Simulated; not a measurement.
Zincblende CsI, relaxed with r2SCAN, was run in a plane-wave code under altered settings. All numbers are computed, without spin polarisation but where a row says otherwise.

```yaml
crystal:
  lattice:
    - [0.00000, 4.37102, 4.37102]
    - [4.37102, 0.00000, 4.37102]
    - [4.37102, 4.37102, 0.00000]
  atoms:
    - { symbol: Cs, position: [0.00000, 0.00000, 0.00000] }
    - { symbol: I, position: [0.25000, 0.25000, 0.25000] }
```

The base run's other keys:
```yaml
kpoints:
  mp_grid: { grid: [2, 2, 2] }
hamiltonian:
  xc: hse06
scf:
  occupations: { method: fixed }
  n_extra_bands: 4
```

It takes 12 iterations with 3287 plane waves at 420 eV and 3 k points, and leaves a mean stress of -0.01 GPa. The gap over this mesh is 4.634 eV.

Outcomes, with energy and stress as changes against the base:
```csv
setting,outcome,ΔF (meV/atom),Δ mean stress (GPa),gap on the mesh (eV),iterations
hamiltonian.xc: wpbeh,converged,–,0.0,4.593,13
"PBE hybrid, exx coeff 0.4, omega 0.5 1/Å",converged,–,0.0,4.380,11
scf.exx.max_outer_iter: 2,converged,0.0,0.0,4.634,14
"PBE hybrid, exx coeff 1.5, unscreened",refused,–,–,–,–
hamiltonian.pseudopotentials: ultrasoft,refused,–,–,–,–
basis.ecutrho_ratio: 12,converged,0.0,0.0,4.634,12
```
A dash marks a value that wasn't obtained or can't be compared. Stress is positive in compression. The base's mesh is coarse for a hybrid, so its own values aren't converged.

- hamiltonian.xc: wpbeh. The mean stress moves by 0.0 GPa and the gap on the mesh by -0.041 eV (to 4.593). It's another functional on the same cell, so totals aren't comparable.
- PBE hybrid, exx coeff 0.4, omega 0.5 1/Å. That is 40 % exact exchange, screened with ω = 0.5 1/Å, against HSE06's 25 % screened at 0.208 1/Å. The mean stress moves by 0.0 GPa and the gap on the mesh by -0.254 eV (to 4.380). Totals of different functionals aren't comparable.
- PBE hybrid, exx coeff 1.5, unscreened. The input is refused before any iteration. Error: invalid value for `hamiltonian.xc.exx.coeff`: must be finite and in (0, 1]; got 1.5
- hamiltonian.pseudopotentials: ultrasoft. The program doesn't start. Error: YAML parse error: line 13 column 29: unknown variant `uspp`, expected one of nc, nc_fr, paw, paw_fr, all_electron

Within 1 meV an atom, 0.1 GPa and 0.005 eV of the base stay: scf.exx.max_outer_iter: 2; basis.ecutrho_ratio: 12.

Spin-orbit coupling is left out, which matters wherever the heavy atoms make up the band edges.

The stress of a hybrid is loosely converged in these runs.

The meshes of the hybrids are coarse, so their gaps aren't converged to the digits shown.
